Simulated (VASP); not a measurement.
A run of VASP 6.6.1 is set up as follows.

File INCAR:

```
SYSTEM = TiO
  ALGO = Normal
  EDIFF = 1E-6
  ENCUT = 520
  GGA = PS
  ISIF = 2
  ISMEAR = 0
  ISPIN = 2
  LASPH = .TRUE.
  LCHARG = .FALSE.
  LMAXMIX = 4
  LORBIT = 11
  LREAL = .FALSE.
  LWAVE = .FALSE.
  MAGMOM = 1 0
  NBANDS = 20
  NELM = 60
  PREC = Accurate
  SIGMA = 0.05
```

File KPOINTS:

```
k-points
0
G
  7 7 6
  0 0 0
```

File POSCAR:

```
TiO
1.0
    3.0094341500      0.0000000000      0.0000000000
   -1.5047170800      2.6062464300      0.0000000000
    0.0000000000      0.0000000000      2.9370586300
Ti O
1 1
Direct
    0.0000000000      0.0000000000      0.0000000000
    0.6666666667      0.3333333333      0.5000000000
```

Potentials or basis: VASP PAW PBE potentials, release 64 (Ti_sv, O).

Run with:

```console
$ cat potpaw_PBE.64/Ti_sv/POTCAR potpaw_PBE.64/O/POTCAR > POTCAR
$ mpirun -np 1 vasp_std > vasp.out
```

Question: Estimate the band gap on the k mesh.

Answer: None (metal or under the smearing width).

Question: What does it give for the pressure?

Answer: -32.8 GPa.

Question: What does it give for the net moment?

Answer: 0.00 μB per cell.

Stress tensor (GPa, compression positive):
```
-34.02   0.00   0.00
  0.00 -34.02   0.00
  0.00   0.00 -30.26
```

Caveat: the pressure on the cell as given is tens of GPa; the PAW data sets were made with another functional, which shifts forces and pressure a little; semilocal functionals often make such compounds metallic where correlation or magnetic order opens a gap, which also shifts bond lengths.

The PBEsol single point behind this (2 atoms in its input) took 11 s on one MPI rank of Intel Xeon 6975P-C (Granite Rapids). The host was shared with other jobs, which can slow a run.
